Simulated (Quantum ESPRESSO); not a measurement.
# TePb (Fm-3m): phonons against volume, part 3 of 9

Wanted: mode Grüneisen parameters of TePb and a free-energy fit over volumes.

Quantum ESPRESSO 7.5; DFT LDA, scalar-relativistic, plane waves, PseudoDojo norm-conserving pseudopotentials.

So far. Step 2 (A first coarse run): The start is under -1.7 GPa at this level and looks like an insulator or semiconductor on this mesh. Step 3 (Finding the static equilibrium): After the last step pw.x solved the final cell once more on a basis chosen for it, which moves the energy without moving the atoms.

## Step 4: Self-consistent run

A tight ground state at this cell gives the energy of this member; its pressure is the stress at this cutoff, which can carry an offset from the finite basis.

The input, scf.in:

```
&control
   calculation = 'scf'
   prefix = 'x'
   outdir = './tmp'
   pseudo_dir = './pseudo'
   tprnfor = .true.
   tstress = .true.
/
&system
   ibrav = 0
   nat = 2
   ntyp = 2
   ecutwfc = 82.0
   occupations = 'fixed'
   nbnd = 17
/
&electrons
   conv_thr = 1.0d-12
   mixing_beta = 0.7
   electron_maxstep = 100
/
ATOMIC_SPECIES
 Te    127.6000  Te.upf
 Pb    207.2000  Pb.upf
CELL_PARAMETERS angstrom
     0.000000000    3.190195928    3.190195928
     3.190195928    0.000000000    3.190195928
     3.190195928    3.190195928    0.000000000
ATOMIC_POSITIONS crystal
 Te     0.500000000   0.500000000   0.500000000
 Pb     0.000000000   0.000000000   0.000000000
K_POINTS automatic
 8 8 8 0 0 0
```

Started as:

```
OMP_NUM_THREADS=1 mpirun -n 4 pw.x -nk 4 -in scf.in > scf.out
```

What it wrote:

```text
[banner, memory and clock lines left out]
Program PWSCF v.7.5

     Message from routine setup:
     using ibrav=0 with symmetry is DISCOURAGED, use correct ibrav instead

     G-vector sticks info

     bravais-lattice index     =            0
     lattice parameter (alat)  =       8.5257  a.u.
     unit-cell volume          =     438.2063 (a.u.)^3
     number of atoms/cell      =            2
     number of atomic types    =            2
     number of electrons       =        30.00
     number of Kohn-Sham states=           17
     kinetic-energy cutoff     =      82.0000  Ry
     charge density cutoff     =     328.0000  Ry
     scf convergence threshold =      1.0E-12
     mixing beta               =       0.7000
     number of iterations used =            8  plain     mixing
     Exchange-correlation= SLA  PW   NOGX NOGC
                           (   1   4   0   0   0   0   0)

     celldm(1)=   8.525723  celldm(2)=   0.000000  celldm(3)=   0.000000
     celldm(4)=   0.000000  celldm(5)=   0.000000  celldm(6)=   0.000000

     crystal axes: (cart. coord. in units of alat)
               a(1) = (   0.000000   0.707107   0.707107 )
               a(2) = (   0.707107   0.000000   0.707107 )
               a(3) = (   0.707107   0.707107   0.000000 )

     reciprocal axes: (cart. coord. in units 2 pi/alat)
               b(1) = ( -0.707107  0.707107  0.707107 )
               b(2) = (  0.707107 -0.707107  0.707107 )
               b(3) = (  0.707107  0.707107 -0.707107 )

     PseudoPot. # 1 for Te read from file:
     ./pseudo/Te.upf
     Pseudo is Norm-conserving + core correction, Zval = 16.0
     Using radial grid of 1278 points,  6 beta functions with:
                l(1) =   0
                l(2) =   0
                l(3) =   1
                l(4) =   1
                l(5) =   2
                l(6) =   2

     PseudoPot. # 2 for Pb read from file:
     ./pseudo/Pb.upf
     Pseudo is Norm-conserving + core correction, Zval = 14.0
     Using radial grid of 1638 points,  6 beta functions with:
                l(1) =   0
                l(2) =   0
                l(3) =   1
                l(4) =   1
                l(5) =   2
                l(6) =   2

     atomic species   valence    mass     pseudopotential
     Te               16.00   127.60000     Te( 1.00)
     Pb               14.00   207.20000     Pb( 1.00)

     48 Sym. Ops., with inversion, found

   Cartesian axes

     site n.     atom                  positions (alat units)
         1        Te     tau(   1) = (   0.7071068   0.7071068   0.7071068  )
         2        Pb     tau(   2) = (   0.0000000   0.0000000   0.0000000  )

     number of k points=    29
                       cart. coord. in units 2pi/alat
        k(    1) = (   0.0000000   0.0000000   0.0000000), wk =   0.0039062
        k(    2) = (   0.0883883   0.0883883  -0.0883883), wk =   0.0312500
        k(    3) = (   0.1767767   0.1767767  -0.1767767), wk =   0.0312500
        k(    4) = (   0.2651650   0.2651650  -0.2651650), wk =   0.0312500
        k(    5) = (  -0.3535534  -0.3535534   0.3535534), wk =   0.0156250
        k(    6) = (   0.1767767   0.0000000   0.0000000), wk =   0.0234375
        k(    7) = (   0.2651650   0.0883883  -0.0883883), wk =   0.0937500
        k(    8) = (   0.3535534   0.1767767  -0.1767767), wk =   0.0937500
        k(    9) = (  -0.2651650  -0.4419417   0.4419417), wk =   0.0937500
        k(   10) = (  -0.1767767  -0.3535534   0.3535534), wk =   0.0937500
        k(   11) = (  -0.0883883  -0.2651650   0.2651650), wk =   0.0937500
        k(   12) = (   0.0000000  -0.1767767   0.1767767), wk =   0.0468750
        k(   13) = (   0.3535534   0.0000000   0.0000000), wk =   0.0234375
        k(   14) = (   0.4419417   0.0883883  -0.0883883), wk =   0.0937500
        k(   15) = (  -0.1767767  -0.5303301   0.5303301), wk =   0.0937500
        k(   16) = (  -0.0883883  -0.4419417   0.4419417), wk =   0.0937500
[...]
k(   22) = (   0.3535534   0.1767767   0.0000000), wk =   0.0937500
        k(   23) = (  -0.2651650  -0.4419417   0.6187184), wk =   0.1875000
        k(   24) = (  -0.1767767  -0.3535534   0.5303301), wk =   0.0937500
        k(   25) = (  -0.1767767  -0.5303301   0.7071068), wk =   0.0937500
        k(   26) = (  -0.0883883  -0.4419417   0.6187184), wk =   0.1875000
        k(   27) = (   0.0000000  -0.3535534   0.5303301), wk =   0.0937500
        k(   28) = (  -0.7071068   0.1767767  -0.0000000), wk =   0.0468750
        k(   29) = (  -0.7071068   0.3535534   0.0000000), wk =   0.0234375

     Dense  grid:    43895 G-vectors     FFT dimensions: (  50,  50,  50)

     Initial potential from superposition of free atoms

     starting charge      29.9982, renormalised to      30.0000
     Starting wfcs are   18 randomized atomic wfcs

     per-process dynamical memory:    38.9 Mb

     Self-consistent Calculation

     iteration #  1     ecut=    82.00 Ry     beta= 0.70
     Davidson diagonalization with overlap
     ethr =  1.00E-02,  avg # of iterations =  2.4

     Threshold (ethr) on eigenvalues was too large:
     Diagonalizing with lowered threshold

     Davidson diagonalization with overlap
     ethr =  9.50E-05,  avg # of iterations =  4.6

     total energy              =    -349.83088768 Ry
     estimated scf accuracy    <       0.02685700 Ry

     iteration #  2     ecut=    82.00 Ry     beta= 0.70
     Davidson diagonalization with overlap
     ethr =  8.95E-05,  avg # of iterations =  3.4

     total energy              =    -349.83794358 Ry
     estimated scf accuracy    <       0.01077207 Ry

     iteration #  3     ecut=    82.00 Ry     beta= 0.70
     Davidson diagonalization with overlap
     ethr =  3.59E-05,  avg # of iterations =  2.6

     total energy              =    -349.84035856 Ry
     estimated scf accuracy    <       0.00010447 Ry

     iteration #  4     ecut=    82.00 Ry     beta= 0.70
     Davidson diagonalization with overlap
     ethr =  3.48E-07,  avg # of iterations =  4.2

     total energy              =    -349.84037984 Ry
     estimated scf accuracy    <       0.00002307 Ry

     iteration #  5     ecut=    82.00 Ry     beta= 0.70
     Davidson diagonalization with overlap
     ethr =  7.69E-08,  avg # of iterations =  2.1

     total energy              =    -349.84038308 Ry
     estimated scf accuracy    <       0.00000082 Ry

     iteration #  6     ecut=    82.00 Ry     beta= 0.70
     Davidson diagonalization with overlap
     ethr =  2.73E-09,  avg # of iterations =  4.4

     total energy              =    -349.84038340 Ry
     estimated scf accuracy    <       0.00000045 Ry

     iteration #  7     ecut=    82.00 Ry     beta= 0.70
     Davidson diagonalization with overlap
     ethr =  1.48E-09,  avg # of iterations =  2.9

     total energy              =    -349.84038353 Ry
     estimated scf accuracy    <       0.00000002 Ry

     iteration #  8     ecut=    82.00 Ry     beta= 0.70
     Davidson diagonalization with overlap
     ethr =  5.36E-11,  avg # of iterations =  2.4

     total energy              =    -349.84038354 Ry
     estimated scf accuracy    <          1.7E-10 Ry

     iteration #  9     ecut=    82.00 Ry     beta= 0.70
     Davidson diagonalization with overlap
     ethr =  5.67E-13,  avg # of iterations =  4.0

     total energy              =    -349.84038354 Ry
     estimated scf accuracy    <          6.2E-11 Ry

     iteration # 10     ecut=    82.00 Ry     beta= 0.70
     Davidson diagonalization with overlap
     ethr =  2.07E-13,  avg # of iterations =  2.0

     total energy              =    -349.84038354 Ry
     estimated scf accuracy    <          2.2E-11 Ry

     iteration # 11     ecut=    82.00 Ry     beta= 0.70
     Davidson diagonalization with overlap
     ethr =  1.00E-13,  avg # of iterations =  1.3

     total energy              =    -349.84038354 Ry
     estimated scf accuracy    <          7.3E-12 Ry

     iteration # 12     ecut=    82.00 Ry     beta= 0.70
     Davidson diagonalization with overlap
     ethr =  1.00E-13,  avg # of iterations =  1.9

     End of self-consistent calculation

          k = 0.0000 0.0000 0.0000 (  5577 PWs)   bands (ev):

   -26.8992 -26.8992 -26.8922 -26.8922 -26.8922  -7.3570  -7.3570  -7.3419
    -7.3419  -7.3419  -3.0756   3.6683   7.8553   7.8553   7.8553  13.3891
    13.3891

          k = 0.0884 0.0884-0.0884 (  5510 PWs)   bands (ev):

   -26.8991 -26.8991 -26.8921 -26.8921 -26.8921  -7.3594  -7.3594  -7.3415
    -7.3394  -7.3394  -2.9350   3.1918   7.8974   7.8974   8.1243  12.5797
    12.7657

          k = 0.1768 0.1768-0.1768 (  5492 PWs)   bands (ev):

   -26.8990 -26.8990 -26.8920 -26.8919 -26.8919  -7.3662  -7.3662  -7.3407
    -7.3324  -7.3324  -2.5290   2.1387   8.0293   8.0293   8.6045  11.3613
    11.6926

          k = 0.2652 0.2652-0.2652 (  5504 PWs)   bands (ev):

   -26.8990 -26.8990 -26.8919 -26.8917 -26.8917  -7.3733  -7.3733  -7.3401
    -7.3249  -7.3249  -1.9391   1.0307   8.2306   8.2306   9.0268  10.3914
    10.8126

          k =-0.3536-0.3536 0.3536 (  5480 PWs)   bands (ev):

   -26.8989 -26.8989 -26.8919 -26.8916 -26.8916  -7.3763  -7.3763  -7.3400
    -7.3217  -7.3217  -1.5469   0.4479   8.3528   8.3528   9.3180   9.8935
    10.4503

          k = 0.1768 0.0000 0.0000 (  5501 PWs)   bands (ev):

   -26.8991 -26.8991 -26.8922 -26.8920 -26.8920  -7.3653  -7.3551  -7.3437
    -7.3377  -7.3377  -2.8879   3.1270   7.5776   7.5776   8.7304  11.4585
    13.4274

          k = 0.2652 0.0884-0.0884 (  5496 PWs)   bands (ev):

   -26.8991 -26.8990 -26.8922 -26.8918 -26.8918  -7.3748  -7.3571  -7.3437
    -7.3330  -7.3312  -2.5704   2.4155   7.4234   7.5057   8.8629  10.8429
    12.8470

          k = 0.3536 0.1768-0.1768 (  5494 PWs)   bands (ev):

   -26.8991 -26.8989 -26.8920 -26.8917 -26.8916  -7.3826  -7.3642  -7.3411
    -7.3282  -7.3236  -2.0371   1.4129   7.4959   7.6027   8.2875  11.0656
    12.0212

          k =-0.2652-0.4419 0.4419 (  5504 PWs)   bands (ev):

[...]
11.2534

          k =-0.1768-0.3536 0.3536 (  5489 PWs)   bands (ev):

[...]
10.7274

          k =-0.0884-0.2652 0.2652 (  5475 PWs)   bands (ev):

[...]
10.8084

          k = 0.0000-0.1768 0.1768 (  5493 PWs)   bands (ev):

[...]
11.6359

          k = 0.3536 0.0000 0.0000 (  5457 PWs)   bands (ev):

[...]
13.2550

          k = 0.4419 0.0884-0.0884 (  5501 PWs)   bands (ev):

[...]
13.1892

          k =-0.1768-0.5303 0.5303 (  5486 PWs)   bands (ev):

[...]
12.7316

          k =-0.0884-0.4419 0.4419 (  5483 PWs)   bands (ev):

[...]
11.8171

          k = 0.0000-0.3536 0.3536 (  5494 PWs)   bands (ev):

[...]
k = 0.5303-0.0000 0.0000 (  5502 PWs)   bands (ev):

[...]
k =-0.0884-0.6187 0.6187 (  5492 PWs)   bands (ev):

[...]
k = 0.0000-0.5303 0.5303 (  5468 PWs)   bands (ev):

[...]
k =-0.7071 0.0000 0.0000 (  5466 PWs)   bands (ev):

[...]
k = 0.3536 0.1768 0.0000 (  5505 PWs)   bands (ev):

[...]
11.9999

          k =-0.2652-0.4419 0.6187 (  5490 PWs)   bands (ev):

[...]
12.4080

          k =-0.1768-0.3536 0.5303 (  5508 PWs)   bands (ev):

[...]
12.8770

          k =-0.1768-0.5303 0.7071 (  5518 PWs)   bands (ev):

[...]
13.2668

          k =-0.0884-0.4419 0.6187 (  5497 PWs)   bands (ev):

   -26.8993 -26.8988 -26.8920 -26.8915 -26.8912  -7.4126  -7.3592  -7.3403
    -7.3251  -7.3135  -1.1949   1.0775   5.2823   5.9409   8.2367  11.5451
    13.8194

          k = 0.0000-0.3536 0.5303 (  5504 PWs)   bands (ev):

   -26.8992 -26.8988 -26.8918 -26.8918 -26.8913  -7.4033  -7.3643  -7.3330
    -7.3315  -7.3162  -1.2636   0.9611   5.4682   6.2633   8.8187  10.7481
    13.4889

          k =-0.7071 0.1768-0.0000 (  5494 PWs)   bands (ev):

   -26.8994 -26.8987 -26.8923 -26.8913 -26.8911  -7.4272  -7.3508  -7.3481
    -7.3177  -7.3110  -1.1826   1.4519   4.7235   5.9586   7.3221  12.9960
    13.1223

          k =-0.7071 0.3536 0.0000 (  5520 PWs)   bands (ev):

   -26.8993 -26.8988 -26.8918 -26.8918 -26.8911  -7.4142  -7.3604  -7.3333
    -7.3333  -7.3110  -1.0905   1.0990   5.2716   5.2716   8.9278  10.8814
    14.5382

     highest occupied, lowest unoccupied level (ev):     9.3180    9.8935

!    total energy              =    -349.84038354 Ry
     estimated scf accuracy    <          4.4E-13 Ry

     The total energy is the sum of the following terms:
     one-electron contribution =    -129.63588948 Ry
     hartree contribution      =      80.19898536 Ry
     xc contribution           =     -88.03581204 Ry
     ewald contribution        =    -212.36766738 Ry

     convergence has been achieved in  12 iterations

     Forces acting on atoms (cartesian axes, Ry/au):

     atom    1 type  1   force =     0.00000000   -0.00000000    0.00000000
     atom    2 type  2   force =     0.00000000   -0.00000000   -0.00000000

     Total force =     0.000000     Total SCF correction =     0.000000

     Computing stress (Cartesian axis) and pressure

          total   stress  (Ry/bohr**3)                   (kbar)     P=       -0.03
  -0.00000023  -0.00000000  -0.00000000           -0.03       -0.00       -0.00
  -0.00000000  -0.00000023   0.00000000           -0.00       -0.03        0.00
   0.00000000   0.00000000  -0.00000023            0.00        0.00       -0.03

     XML data file, charge density, pseudopotentials, collected wavefunctions
```

The job ended after 21 s (4 MPI ranks of Arm Neoverse V1, shared host).

On a basis chosen for the relaxed cell the pressure is -0.0030 GPa, small enough for phonons.

[end of part 3 of 9]

[Logs are printed without paths, hosts, clocks, repeated set-up lines and the standing remarks that a program may print on its own settings, such as how far it seeks lower states.]

[Hosts, paths, dates, database ids (printed as entryN), source tags and the programs' standing remarks are cut or masked in the printed files.]

[A step with changed settings may run another functional than the one named; its input shows which.]

[Of the runs on displaced cells, only some may be shown.]
